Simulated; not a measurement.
Stackings of close-packed layers of SrTe (capitals for Sr, lower case for the other element), each relaxed to a stress under 0.05 GPa; energies count from the stacking AcBaCb (Fm-3m).

These are results of an electronic-structure code, DFT PBEsol, scalar-relativistic, plane waves, PAW, not measurements.

Cutoff 420 eV, Gaussian smearing of 0.02 eV, energies at zero smearing, symmetry of each start kept, no spin polarisation.

```tsv
start	atoms	k mesh	excess energy (meV/atom)	spacing of like layers (Å)	a (Å)	gap on the mesh (eV)
AbAc	4	9×9×6	60.9	4.006	4.591	1.73
AcBc	4	9×9×6	104.1	4.078	4.534	1.29
AcBcAbCb	8	9×9×3	50.6	3.944	4.604	1.43
AcBaCbAbCaBc	12	9×9×2	34.4	3.905	4.624	1.49
AcBaCaBaCbAcBc	14	9×9×2	59.7	3.971	4.591	1.41
AcBcAbCaBcAcBc	14	9×9×2	61.2	3.978	4.588	1.40
```

Spin-orbit coupling is left out, which matters for the bands of heavy elements. An odd mesh misses points on the zone edge, so a gap read on it can be too wide.

Cost: 7 timed runs behind this (PBEsol cell relaxation; inputs of 4 to 14 atoms) took 35 s to 6.4 min of wall time each (median 78 s), on one thread of Intel Xeon Platinum 8488C (Sapphire Rapids). The hosts were shared, and the program was a development build.
